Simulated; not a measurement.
## Ordered cells of Ga(As,Sb) on the wurtzite lattice

Small ordered supercells, each relaxed with r2SCAN; x is the share of Sb. They stand for particular orderings, not for the random alloy. The cells were built from prototypes, so some may not be known phases; spin polarisation is off.

- Ga4SbAs3 (P3m1, 8 atoms): it is trigonal, P3m1 (No. 156); conventional cell a = 4.081 Å, c = 13.467 Å, 24.27 Å³ an atom. Around As lie 4 Ga at 2.47–2.49 Å; around As lie 4 Ga at 2.45–2.49 Å; around Sb lie 4 Ga at 2.57–2.65 Å; around Ga lie 4 As at 2.47–2.49 Å; around Ga lie 1 As at 2.45 Å and 3 Sb at 2.57 Å; around Ga lie 3 As at 2.49 Å and 1 Sb at 2.65 Å.
- Ga2SbAs (P3m1, 4 atoms): it is trigonal, P3m1 (No. 156); a = 4.165 Å, c = 6.870 Å in the conventional setting, 25.81 Å³ an atom. Around As lie 4 Ga at 2.46–2.52 Å; around Sb lie 4 Ga at 2.60–2.66 Å; around Ga lie 1 As at 2.46 Å and 3 Sb at 2.60 Å; around Ga lie 3 As at 2.52 Å and 1 Sb at 2.66 Å.
- Ga2SbAs (Pmn2_1, 8 atoms): space group Pmn2_1 (No. 31), orthorhombic; a = 4.164 Å, b = 7.207 Å, c = 6.846 Å in the conventional setting, 25.68 Å³ an atom. As is surrounded by 4 Ga at 2.45–2.51 Å; Sb is surrounded by 4 Ga at 2.61–2.65 Å; Ga is surrounded by 3 As at 2.50–2.51 Å and 1 Sb at 2.65 Å; Ga is surrounded by 1 As at 2.45 Å and 3 Sb at 2.61–2.63 Å.
- Ga2SbAs (Cm, 8 atoms): space group Cm (No. 8), monoclinic; a = 15.478 Å, b = 4.166 Å, c = 7.201 Å, β = 117.6° in the conventional setting, 25.72 Å³ an atom. As is surrounded by 4 Ga at 2.49–2.51 Å; As is surrounded by 4 Ga at 2.45–2.52 Å; Ga is surrounded by 3 As at 2.51–2.52 Å and 1 Sb at 2.65 Å; Ga is surrounded by 2 As at 2.49–2.51 Å and 2 Sb at 2.61 Å; Sb is surrounded by 4 Ga at 2.61–2.62 Å; Sb is surrounded by 4 Ga at 2.60–2.65 Å; Ga is surrounded by 1 As at 2.45 Å and 3 Sb at 2.60–2.62 Å; Ga is surrounded by 2 As at 2.50 Å and 2 Sb at 2.62 Å.

d is direct, i indirect.
```csv
cell,x,volume (Å³/atom),"gap, PBE (eV)","gap, r2SCAN (eV)","gap, HSE06 (eV)"
"Ga4SbAs3 (P3m1, 8 atoms)",0.250,24.27,none (overlap 0.04),0,0.26 d (Γ)
"Ga2SbAs (P3m1, 4 atoms)",0.500,25.81,none (overlap 0.09),0,–
"Ga2SbAs (Pmn2_1, 8 atoms)",0.500,25.68,0.01 d (Y–Γ (0.90)),0.14 d (Γ),0.52 d (Γ)
"Ga2SbAs (Cm, 8 atoms)",0.500,25.72,0.01 i (Y₂–Γ (0.90) → Γ),0.16 d (Γ),0.52 d (Γ)
```

Spin-orbit coupling is left out, which matters wherever the heavy atoms make up the band edges.

Where an edge lies off the special points, it is a point of the mesh or the k point where a search put PBE's edge or least direct gap, reused for the other functionals, whose own edges may lie a little apart.

Gaps or overlaps of about a tenth of an eV are at the limit of these meshes: between the points read a gap can be smaller or closed.

The meshes of the hybrids are coarse, so their gaps aren't converged to the digits shown.

Wall times: PBE band structure (4 runs, 4 to 8 atoms), 20 to 59 s each on 2 to 4 threads; r2SCAN single point (4 runs, 4 to 8 atoms), 24 to 45 s each on 2 to 4 threads; PBE relaxation (4 runs, 4 to 8 atoms), 24 s to 2 min each on 2 to 4 threads; r2SCAN relaxation (4 runs, 4 to 8 atoms), 50 s to 3.1 min each on 2 to 4 threads; HSE06 single point (3 runs, 8 atoms), 97 s to 6.1 min each on 2 to 4 threads, plus one NVIDIA H100 GPU for one of the runs. They ran on 2 to 4 threads of various AMD EPYC, Arm Neoverse and Intel Xeon processors (where recorded), plus one NVIDIA H100 GPU for one of the runs. Launch command of the longest: `dft run input.yaml --threads 4 --pin off --max-ram 6451MiB --backend cpu --events-out ev --progress --plain --runs-dir out`. Each time covers all that its run computed. Some hosts were shared with other jobs. The program was a development build.
